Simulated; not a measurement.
# SiTe2: how the settings move a single-point run

How sensitive is a single-point run of SiTe2 to its settings? A reference run comes first, then six runs with altered input. The cell is built on a prototype (CdI2 type) and needn't be the phase found in nature.

Computed with an electronic-structure code (reference: DFT, PBE, plane waves, PAW, unless a step's input says otherwise).

6 further runs of the same task are left out: 1 for a known fault of the program, 5 that didn't finish.

**1. The starting structure**

It takes space group P-3m1 (No. 164, trigonal). The conventional cell has a = 3.783 Å, b = 3.783 Å, c = 6.759 Å, α = 90.00°, β = 90.00°, γ = 120.00°. Si (site symmetry -3m) has 6 Te at 2.71 Å as nearest neighbours. Te (site symmetry 3m) is surrounded by 3 Si at 2.71 Å.

As a file:

```cif
data_structure
_symmetry_space_group_name_H-M 'P-3m1'
_symmetry_Int_Tables_number 164
_cell_length_a 3.7829
_cell_length_b 3.7829
_cell_length_c 6.7590
_cell_angle_alpha 90.000
_cell_angle_beta 90.000
_cell_angle_gamma 120.000
_cell_volume 83.76
loop_
_atom_site_label
_atom_site_type_symbol
_atom_site_symmetry_multiplicity
_atom_site_Wyckoff_symbol
_atom_site_fract_x
_atom_site_fract_y
_atom_site_fract_z
_atom_site_occupancy
Si1 Si 1 a 0.00000 0.00000 0.00000 1
Te1 Te 2 d 0.33333 0.66667 0.23848 1
```

**2. The reference run**

Input file input.yaml:

```yaml
crystal:
  lattice:
    - [3.7828591158, 0.0, 0.0]
    - [-1.8914295579, 3.2760520932, 0.0]
    - [0.0, 0.0, 6.7589748655]
  atoms:
    - { symbol: Si, position: [0.0, 0.0, 0.0] }
    - { symbol: Te, position: [0.3333333333, 0.6666666667, 0.2384782029] }
    - { symbol: Te, position: [0.6666666667, 0.3333333333, 0.7615217971] }
kpoints:
  mp_grid: { grid: [6, 6, 4] }
hamiltonian:
  xc: pbe
scf:
  occupations: { method: fermi_dirac, width: 0.02 }
  n_extra_bands: 4
output:
  forces: true
  stress: true
  eigenvalues: true
```

Launch:

```sh
dft run input.yaml --threads 4 --pin off --max-ram 3686MiB --backend cpu --events-out ev --progress --plain --runs-dir out
```

The log of the run (excerpt; [...] marks lines left out):

```text
Warning: RAYON_NUM_THREADS=4 ignored (pool sized by the plan → 4); use --threads N
scf.n_extra_bands = 4 over 18 filled bands (N_el = 36.0): the run solves 22 bands
[...]
Pseudopotentials: kind: paw
Pseudopotential: Si, paw, valence charge 4, recommended cutoff 420 eV (normal), Si.paw
Pseudopotential: Te, paw, valence charge 16, recommended cutoff 420 eV (normal), Te.paw
Functional definition: PBE
[...]
Crystal: 3 atoms, lattice volume = 83.763 Å³
Basis set: ecut = 420 eV, 1619 PW (Γ), exchange–correlation on 54×54×96 points (8 copies of the dense FFT grid, shifted against one another)
Bands: 22, of which v1, the nominal top of the filled ones, is band 18 counted from 1 (17 counted from 0)
Symmetry: 12 space group operations
Space group: P-3m1 (ITA 164), of the structure as read, at distance tolerance 4.4e-5 Å
k-points: 24 of 144
[...]
SCF iter   1: F=—  HF=-14595.571460 eV  |F-HF|=—  |Δ(HF+E_count)|=         —  Δρ=2.06e-3  dr2=4.84e-3  ethr=1.77e-3  ⟨swp⟩=7.1  Hψ=2736  notcnv=0
[...]
SCF iter   6: F=-14595.570637 eV  HF=-14595.570637 eV  |F-HF|=4.47e-8  |Δ(HF+E_count)|=   2.72e-7  Δρ=8.05e-6  dr2=4.51e-8  ethr=2.78e-10  ⟨swp⟩=4.2  Hψ=2400  notcnv=0
[...]
SCF converged after 6 iterations
Free energy (F): -14595.570637 eV
[...]
E sigma→0 (E₀):  -14595.568845 eV
Entropy (-TS):   -0.003586 eV (-1.195 meV/atom)
Fermi energy:    8.579666 eV
[...]
--- Forces (eV/Å), atoms counted from 1 ---
  atom   1  Si     0.00000000     0.00000000     0.00000000
  atom   2  Te     0.00000000     0.00000000     0.12585903
  atom   3  Te    -0.00000000    -0.00000000    -0.12585903
[...]
--- Stress (GPa, compression-positive) ---
        0.978619      -0.000000       0.000000
        0.000000       0.978619      -0.000000
        0.000000      -0.000000       1.840390
  P = ⅓ Tr σ = 1.2659 GPa (12.659 kbar)
--- Band table (eV; the first three rows and the last of 24) ---
  k-point 0: bands = ["-28.1653", "-28.1653", "-28.1649", "-28.1649", "-28.1184", "-28.1184", "-28.1154", "-28.1154", "-28.1052", "-28.1032", "-4.9919", "-2.9538", "1.8713", "7.7878", "7.9197", "7.9197", "8.4341", "8.4341", "9.5211", "11.7486", "11.8836", "11.8836"]
[...]
```

Wall time 0.47 s (4 threads of an x86-64 CPU, shared host); peak memory 0.43 GiB.

**3. Changing settings: occupations.method methfessel_paxton, occupations.width 0.5**

Edit input.yaml of step 2 so:

```diff
@@ -14,3 +14,3 @@
 scf:
-  occupations: { method: fermi_dirac, width: 0.02 }
+  occupations: { method: methfessel_paxton, width: 0.5 }
   n_extra_bands: 4
```

Launch:

```sh
dft run input.yaml --threads 4 --pin off --max-ram 3686MiB --backend cpu --events-out ev --progress --plain --runs-dir out
```

The log of the run (excerpt; [...] marks lines left out):

```text
Warning: RAYON_NUM_THREADS=4 ignored (pool sized by the plan → 4); use --threads N
scf.n_extra_bands = 4 over 18 filled bands (N_el = 36.0): the run solves 22 bands
[...]
[... 4 set-up lines as earlier in the session ...]
[...]
Crystal: 3 atoms, lattice volume = 83.763 Å³
Basis set: ecut = 420 eV, 1619 PW (Γ), exchange–correlation on 54×54×96 points (8 copies of the dense FFT grid, shifted against one another)
Bands: 22, of which v1, the nominal top of the filled ones, is band 18 counted from 1 (17 counted from 0)
[... 2 set-up lines as earlier in the session ...]
k-points: 24 of 144
[...]
Free energy (F): -14595.575733 eV
[...]
E sigma→0 (E₀):  -14595.575977 eV
Entropy (-TS):   0.000974 eV (0.325 meV/atom)
Fermi energy:    8.556099 eV
Step filling:    the computed levels leave a gap of 0.0007 eV = 0.0 smearing widths at the electron count; against every level under it full and every level over it empty, smearing changes F+E_penalty+E_count by -7.925 meV and its σ→0 estimate by -8.169 meV
[...]
--- Forces (eV/Å), atoms counted from 1 ---
  atom   1  Si     0.00000000    -0.00000000     0.00000000
  atom   2  Te     0.00000000     0.00000000     0.15116170
  atom   3  Te    -0.00000000    -0.00000000    -0.15116170
[...]
--- Stress (GPa, compression-positive) ---
        0.875866      -0.000000       0.000000
        0.000000       0.875866      -0.000000
        0.000000      -0.000000       2.039139
  P = ⅓ Tr σ = 1.2636 GPa (12.636 kbar)
--- Band table (eV; the first three rows and the last of 24) ---
[... band rows left out ...]
[...]
```

Wall time 0.46 s (4 threads of an x86-64 CPU, shared host); peak memory 0.42 GiB.

Changing the smearing moves the energy by -2.4 meV/atom (σ→0 values), and the largest force goes from 0.13 to 0.15 eV/Å.

**4. Variant: accuracy high**

Edit input.yaml of step 2 so:

```diff
@@ -20 +20,2 @@
   eigenvalues: true
+accuracy: high
```

Launch:

```sh
dft run input.yaml --threads 4 --pin off --max-ram 3686MiB --backend cpu --events-out ev --progress --plain --runs-dir out
```

The log of the run (excerpt; [...] marks lines left out):

```text
Warning: RAYON_NUM_THREADS=4 ignored (pool sized by the plan → 4); use --threads N
scf.n_extra_bands = 4 over 18 filled bands (N_el = 36.0): the run solves 22 bands
[...]
[... 4 set-up lines as earlier in the session ...]
[...]
Crystal: 3 atoms, lattice volume = 83.763 Å³
Basis set: ecut = 420 eV, 1619 PW (Γ), exchange–correlation on 60×60×108 points (8 copies of the dense FFT grid, shifted against one another)
Bands: 22, of which v1, the nominal top of the filled ones, is band 18 counted from 1 (17 counted from 0)
[... 2 set-up lines as earlier in the session ...]
k-points: 24 of 144
[...]
SCF iter   1: F=—  HF=-14595.571468 eV  |F-HF|=—  |Δ(HF+E_count)|=         —  Δρ=2.06e-3  dr2=4.84e-3  ethr=1.77e-3  ⟨swp⟩=7.1  Hψ=2736  notcnv=0
[...]
SCF iter   9: F=-14595.570638 eV  HF=-14595.570638 eV  |F-HF|=3.64e-12  |Δ(HF+E_count)|=  5.09e-11  Δρ=4.27e-8  dr2=1.76e-12  ethr=1.00e-12  ⟨swp⟩=5.0  Hψ=1809  notcnv=0
[...]
SCF converged after 9 iterations
Free energy (F): -14595.570638 eV
[...]
E sigma→0 (E₀):  -14595.568845 eV
Entropy (-TS):   -0.003586 eV (-1.195 meV/atom)
Fermi energy:    8.579602 eV
[...]
--- Forces (eV/Å), atoms counted from 1 ---
  atom   1  Si    -0.00000000    -0.00000000     0.00000000
  atom   2  Te     0.00000000     0.00000000     0.12585286
  atom   3  Te    -0.00000000    -0.00000000    -0.12585286
[...]
--- Stress (GPa, compression-positive) ---
        0.978466      -0.000000       0.000000
        0.000000       0.978466      -0.000000
        0.000000      -0.000000       1.840485
  P = ⅓ Tr σ = 1.2658 GPa (12.658 kbar)
--- Band table (eV; the first three rows and the last of 24) ---
[... band rows left out ...]
[...]
```

Wall time 0.5 s (4 threads of an x86-64 CPU, shared host); peak memory 0.45 GiB.

The changed input (accuracy level) leaves the energy the same to the digits printed.

**5. A run with other settings**

Edit input.yaml of step 2 so:

```diff
@@ -15,3 +15,3 @@
   occupations: { method: fermi_dirac, width: 0.02 }
-  n_extra_bands: 4
+  n_extra_bands: 0
 output:
```

Launch:

```sh
dft run input.yaml --threads 4 --pin off --max-ram 3686MiB --backend cpu --events-out ev --progress --plain --runs-dir out
```

The log of the run:

```text
Error: inconsistent input (scf.n_extra_bands, scf.occupations.method): n_bands = 18 leaves no empty band above the 18 bands per channel that the deck's 36 electrons occupy, and the occupations search for the Fermi level (a smearing at a finite width, or tetrahedra): a level found among occupied bands alone can fill a metal as an insulator; raise scf.n_extra_bands until at least 19 bands are solved (omitted, it auto-derives to 22) (see scf.n_extra_bands in the input reference)
```

It took 0.04 s on 4 threads, shared host; peak memory 0.1 GiB.

**6. Reading the log**

The run ended at the input check. The line that matters: «inconsistent input (scf.n_extra_bands, scf.occupations.method): n_bands = 18 leaves no empty band above the 18 bands per channel that the deck's 36 electrons occupy ...»

Look at the input: scf.n_extra_bands is 0. Too few bands are solved: occupations with a smearing or a moment need empty bands above the filled ones.

Fix: set scf.n_extra_bands to 4.

**7. Variant: occupations.method methfessel_paxton, occupations.width 0.05**

Edit input.yaml of step 2 so:

```diff
@@ -14,3 +14,3 @@
 scf:
-  occupations: { method: fermi_dirac, width: 0.02 }
+  occupations: { method: methfessel_paxton, width: 0.05 }
   n_extra_bands: 4
```

Launch:

```sh
dft run input.yaml --threads 4 --pin off --max-ram 3686MiB --backend cpu --events-out ev --progress --plain --runs-dir out
```

The log of the run (excerpt; [...] marks lines left out):

```text
Warning: RAYON_NUM_THREADS=4 ignored (pool sized by the plan → 4); use --threads N
scf.n_extra_bands = 4 over 18 filled bands (N_el = 36.0): the run solves 22 bands
[...]
[... 4 set-up lines as earlier in the session ...]
[...]
Crystal: 3 atoms, lattice volume = 83.763 Å³
Basis set: ecut = 420 eV, 1619 PW (Γ), exchange–correlation on 54×54×96 points (8 copies of the dense FFT grid, shifted against one another)
Bands: 22, of which v1, the nominal top of the filled ones, is band 18 counted from 1 (17 counted from 0)
[... 2 set-up lines as earlier in the session ...]
k-points: 24 of 144
[...]
Free energy (F): -14595.568829 eV
[...]
E sigma→0 (E₀):  -14595.568549 eV
Entropy (-TS):   -0.001123 eV (-0.374 meV/atom)
Fermi energy:    8.582769 eV
Step filling:    the computed levels leave a gap of 0.0024 eV = 0.0 smearing widths at the electron count; against every level under it full and every level over it empty, smearing changes F+E_penalty+E_count by -1.001 meV and its σ→0 estimate by -0.720 meV
[...]
--- Forces (eV/Å), atoms counted from 1 ---
  atom   1  Si     0.00000000     0.00000000     0.00000000
  atom   2  Te     0.00000000     0.00000000     0.11358085
  atom   3  Te    -0.00000000    -0.00000000    -0.11358085
[...]
--- Stress (GPa, compression-positive) ---
        0.990033      -0.000000       0.000000
        0.000000       0.990033      -0.000000
        0.000000      -0.000000       1.806891
  P = ⅓ Tr σ = 1.2623 GPa (12.623 kbar)
--- Band table (eV; the first three rows and the last of 24) ---
[... band rows left out ...]
[...]
```

Wall time 0.42 s (4 threads of an x86-64 CPU, shared host); peak memory 0.44 GiB.

Changing the smearing leaves the energy as it was (+0.1 meV/atom).

**8. Changed: mixing.ndim 2**

Edit input.yaml of step 2 so:

```diff
@@ -16,2 +16,4 @@
   n_extra_bands: 4
+  mixing: { ndim: 2 }
+  max_iter: 68
 output:
```

Launch:

```sh
dft run input.yaml --threads 4 --pin off --max-ram 3686MiB --backend cpu --events-out ev --progress --plain --runs-dir out
```

The log of the run (excerpt; [...] marks lines left out):

```text
Warning: RAYON_NUM_THREADS=4 ignored (pool sized by the plan → 4); use --threads N
scf.n_extra_bands = 4 over 18 filled bands (N_el = 36.0): the run solves 22 bands
[...]
[... 4 set-up lines as earlier in the session ...]
[...]
Crystal: 3 atoms, lattice volume = 83.763 Å³
Basis set: ecut = 420 eV, 1619 PW (Γ), exchange–correlation on 54×54×96 points (8 copies of the dense FFT grid, shifted against one another)
Bands: 22, of which v1, the nominal top of the filled ones, is band 18 counted from 1 (17 counted from 0)
[... 2 set-up lines as earlier in the session ...]
k-points: 24 of 144
[...]
SCF iter   1: F=—  HF=-14595.571460 eV  |F-HF|=—  |Δ(HF+E_count)|=         —  Δρ=2.06e-3  dr2=4.84e-3  ethr=1.77e-3  ⟨swp⟩=7.1  Hψ=2736  notcnv=0
[...]
SCF iter   8: F=-14595.570637 eV  HF=-14595.570638 eV  |F-HF|=1.99e-8  |Δ(HF+E_count)|=   2.14e-8  Δρ=7.58e-6  dr2=5.85e-8  ethr=2.78e-10  ⟨swp⟩=5.1  Hψ=2027  notcnv=0
[...]
SCF converged after 8 iterations
Free energy (F): -14595.570637 eV
[...]
E sigma→0 (E₀):  -14595.568844 eV
Entropy (-TS):   -0.003586 eV (-1.195 meV/atom)
Fermi energy:    8.579670 eV
[...]
--- Forces (eV/Å), atoms counted from 1 ---
  atom   1  Si     0.00000000     0.00000000     0.00000000
  atom   2  Te     0.00000000     0.00000000     0.12584102
  atom   3  Te    -0.00000000    -0.00000000    -0.12584102
[...]
--- Stress (GPa, compression-positive) ---
        0.978409       0.000000       0.000000
        0.000000       0.978409      -0.000000
        0.000000      -0.000000       1.840615
  P = ⅓ Tr σ = 1.2658 GPa (12.658 kbar)
--- Band table (eV; the first three rows and the last of 24) ---
[... band rows left out ...]
[...]
```

Wall time 0.46 s (4 threads of an x86-64 CPU, shared host); peak memory 0.42 GiB.

Same state: the changed mixing leaves the energy within 0.5 meV/atom. Cost: 8 SCF cycles against 6.

**9. Changed: xc_grid 1**

Edit input.yaml of step 2 so:

```diff
@@ -20 +20,3 @@
   eigenvalues: true
+basis:
+  xc_grid: 1
```

Launch:

```sh
dft run input.yaml --threads 4 --pin off --max-ram 3686MiB --backend cpu --events-out ev --progress --plain --runs-dir out
```

The log of the run (excerpt; [...] marks lines left out):

```text
Warning: RAYON_NUM_THREADS=4 ignored (pool sized by the plan → 4); use --threads N
scf.n_extra_bands = 4 over 18 filled bands (N_el = 36.0): the run solves 22 bands
[...]
[... 4 set-up lines as earlier in the session ...]
[...]
Crystal: 3 atoms, lattice volume = 83.763 Å³
Basis set: ecut = 420 eV, 1619 PW (Γ)
Bands: 22, of which v1, the nominal top of the filled ones, is band 18 counted from 1 (17 counted from 0)
[... 2 set-up lines as earlier in the session ...]
k-points: 24 of 144
[...]
SCF iter   1: F=—  HF=-14595.571500 eV  |F-HF|=—  |Δ(HF+E_count)|=         —  Δρ=2.06e-3  dr2=4.84e-3  ethr=1.77e-3  ⟨swp⟩=7.1  Hψ=2736  notcnv=0
[...]
SCF iter   6: F=-14595.570673 eV  HF=-14595.570673 eV  |F-HF|=4.55e-8  |Δ(HF+E_count)|=   2.73e-7  Δρ=8.07e-6  dr2=4.45e-8  ethr=2.78e-10  ⟨swp⟩=4.2  Hψ=2404  notcnv=0
[...]
SCF converged after 6 iterations
Free energy (F): -14595.570673 eV
[...]
E sigma→0 (E₀):  -14595.568880 eV
Entropy (-TS):   -0.003586 eV (-1.195 meV/atom)
Fermi energy:    8.579667 eV
[...]
--- Forces (eV/Å), atoms counted from 1 ---
  atom   1  Si     0.00000000     0.00000000     0.00000000
  atom   2  Te     0.00000000     0.00000000     0.12584101
  atom   3  Te    -0.00000000    -0.00000000    -0.12584101
[...]
--- Stress (GPa, compression-positive) ---
        0.978744      -0.000000       0.000000
       -0.000000       0.978744      -0.000000
        0.000000      -0.000000       1.841248
  P = ⅓ Tr σ = 1.2662 GPa (12.662 kbar)
--- Band table (eV; the first three rows and the last of 24) ---
  k-point 0: bands = ["-28.1653", "-28.1653", "-28.1649", "-28.1649", "-28.1184", "-28.1184", "-28.1154", "-28.1154", "-28.1052", "-28.1032", "-4.9919", "-2.9538", "1.8713", "7.7878", "7.9197", "7.9197", "8.4341", "8.4341", "9.5210", "11.7485", "11.8836", "11.8836"]
[...]
```

It took 0.44 s on 4 threads of an x86-64 CPU, shared host; peak memory 0.43 GiB.

Changing the numerical grids hardly moves the energy: 0.0 meV/atom.

**10. All runs together**

| run | ending | energy change | pressure (GPa) | gap (eV) | force (eV/Å) | cycles | time |
| --- | --- | --- | --- | --- | --- | --- | --- |
| reference | converged | 0 | 1.3 | 0.00 | 0.13 | 6 | 0.47 s |
| 1: occupations.method methfessel_paxton, occupations.width 0.5 | converged | -2.4 meV/atom (σ→0) | 1.3 | 0.00 | 0.15 | 6 | 0.46 s |
| 2: accuracy high | converged | 0.0 meV/atom | 1.3 | 0.00 | 0.13 | 9 | 0.5 s |
| 3: n_extra_bands 0 | refused | - | - | - | - | - | 0.04 s |
| 4: occupations.method methfessel_paxton, occupations.width 0.05 | converged | +0.1 meV/atom (σ→0) | 1.3 | 0.00 | 0.11 | 6 | 0.42 s |
| 5: mixing.ndim 2 | converged | 0.0 meV/atom | 1.3 | 0.00 | 0.13 | 8 | 0.46 s |
| 6: xc_grid 1 | converged | 0.0 meV/atom | 1.3 | 0.00 | 0.13 | 6 | 0.44 s |

Residual by cycle in the longest SCF loop of each run; runs are numbered as in the table. The quantity is the density residual dr2, in eV.

| cycle | reference | run 1 | run 2 | run 4 | run 5 | run 6 |
| --- | --- | --- | --- | --- | --- | --- |
| 1 | 0.00484 | 0.00366 | 0.00484 | 0.00516 | 0.00484 | 0.00484 |
| 2 | 6.5e-4 | 2.6e-4 | 6.5e-4 | 9.1e-4 | 6.5e-4 | 6.5e-4 |
| 3 | 1.2e-4 | 3.5e-5 | 1.1e-4 | 1.2e-4 | 1.2e-4 | 1.2e-4 |
| 4 | 7.1e-6 | 5.3e-6 | 7.5e-6 | 1.2e-5 | 2.2e-5 | 7.1e-6 |
| 5 | 1.6e-6 | 8.1e-7 | 1.5e-6 | 1.6e-6 | 3.2e-6 | 1.6e-6 |
| 6 | 4.5e-8 | 3.4e-8 | 4.5e-8 | 7.8e-8 | 1.5e-6 | 4.5e-8 |
| 7 | - | - | 2.7e-9 | - | 2.5e-7 | - |
| 8 | - | - | 1.1e-10 | - | 5.9e-8 | - |
| 9 | - | - | 1.8e-12 | - | - | - |

What this shows: Semilocal functionals close small gaps, so the missing gap need not be the real solid's. 1 of the 6 altered inputs did not end normally.
